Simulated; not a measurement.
# PbF₂ — electric field gradients

The cell is an entry of the Crystallography Open Database (COD), its atoms then relaxed with PBE in this cell.

Space group Pnma (No. 62); a = 6.4400, b = 3.8990, c = 7.6510 Å.

| site | Wyckoff | site symmetry | x | y | z |
| --- | --- | --- | --- | --- | --- |
| Pb | 4c | .m. | 0.2557 | 0.2500 | 0.1050 |
| F5 | 4c | .m. | 0.8592 | 0.2500 | 0.0675 |
| F9 | 4c | .m. | 0.4750 | 0.2500 | 0.8440 |

One atom of each set is listed.

The numbers come from a DFT calculation (r2SCAN, plane waves and PAW, scalar-relativistic, 500 eV cutoff, Γ-centred 3×5×3 k-points, Fermi–Dirac smearing 0.02 eV).

Conventions: |V_zz| ≥ |V_yy| ≥ |V_xx|, η = (V_xx − V_yy)/V_zz, C_Q = eQV_zz/h.

```json
{"site": "Pb", "atoms": "4", "first shell": "9 F at 2.45–3.06 Å", "V_zz (10²¹ V/m²)": "-4.10", "η": "0.48", "C_Q (MHz)": "–"}
{"site": "F5", "atoms": "4", "first shell": "4 Pb at 2.47–2.59 Å", "V_zz (10²¹ V/m²)": "-1.81", "η": "0.43", "C_Q (MHz)": "–"}
{"site": "F9", "atoms": "4", "first shell": "5 Pb at 2.45–3.06 Å", "V_zz (10²¹ V/m²)": "1.01", "η": "0.79", "C_Q (MHz)": "–"}
```

Pb, F have no stable isotope with a ground-state quadrupole moment in the table, so no C_Q is given.

Spin–orbit coupling is left out, which by the program's warning shifts gradients at and beside heavy atoms such as Pb by some per cent, and by up to a factor of two.

Timing: the run behind this (12 atoms in its input) took 34 s of wall time on one thread of Intel Xeon Platinum 8259CL (Skylake/Cascade Lake). Command: `dft run input.yaml --threads 1 --pin off --max-ram 2560MiB --backend cpu --events-out ev --progress --plain --runs-dir out`. The host was shared, and the program was a development build.
